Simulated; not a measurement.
## BeF₂ (Im-3) at 2 levels of theory

One geometry, relaxed with PBE; plane waves with PAW potentials, scalar-relativistic. No spin polarisation. Gaps are the least over mesh and band path; pressure is positive in compression.

```cif
data_structure
_symmetry_space_group_name_H-M 'Im-3'
_symmetry_Int_Tables_number 204
_cell_length_a 9.6060
_cell_length_b 9.6060
_cell_length_c 9.6060
_cell_angle_alpha 90.000
_cell_angle_beta 90.000
_cell_angle_gamma 90.000
_cell_volume 886.38
loop_
_atom_site_label
_atom_site_type_symbol
_atom_site_symmetry_multiplicity
_atom_site_Wyckoff_symbol
_atom_site_fract_x
_atom_site_fract_y
_atom_site_fract_z
_atom_site_occupancy
Be1 Be 16 f 0.15691 0.15691 0.15691 1
F1 F 8 c 0.25000 0.25000 0.25000 1
F2 F 24 g 0.19211 0.18382 0.00000 1
```

| level | cutoff (eV) | k mesh | gap (eV) | pressure (GPa) |
| --- | --- | --- | --- | --- |
| PBE | 420 | 4×4×4 | 7.88 | 0.0 |

Q: What comes out on the same cell with r2SCAN?

A:
```
 level  cutoff (eV)  k mesh  gap (eV)  pressure (GPa)
r2SCAN          500   4×4×4      8.87            -1.9
```

It was reached by relaxing an invented guess, and it needn't be the stable form of this composition.

Wall times with 24 atoms in the input, where recorded: PBE single point, 3.5 min; PBE cell relaxation, 4.6 min; r2SCAN single point, 6.6 min. They ran on one thread of Arm Neoverse V1. The times give a sense of scale, and aren't a controlled comparison. The hosts were shared, and the program was a development build.
